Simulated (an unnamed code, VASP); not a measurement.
One calculation of K, two programs

```
K
1.0
    -3.09737    2.55358    2.24986
     2.55358   -3.09737    2.24986
     5.66808    5.66808   -3.24581
K
2
Direct
  0.95925 0.04075 0.00000
  0.79075 0.20925 0.50000
```

Alike in both runs: task single point; functional BLYP; k mesh 10 × 10 × 5; occupations fermi-dirac, width 0.1 eV; no spin polarisation.

|  | VASP | unnamed code |
| --- | --- | --- |
| version | VASP 6.6.1 | unnamed code |
| potentials or method | VASP PAW PBE potentials, release 64 (K_sv) | plane waves (420 eV) with PAW, scalar-relativistic |
| plane-wave cutoff (eV) | 520 | 420 |
| valence electrons in the cell | 18 | 18 |

```csv
,VASP,unnamed code,unnamed code less VASP
pressure (GPa),0.5,0.5,0.00
```

With one functional, cell and mesh, what is left measures potentials, basis and numerics.

Caveats: the PAW data sets were made with another functional, which shifts forces and pressure a little (VASP).
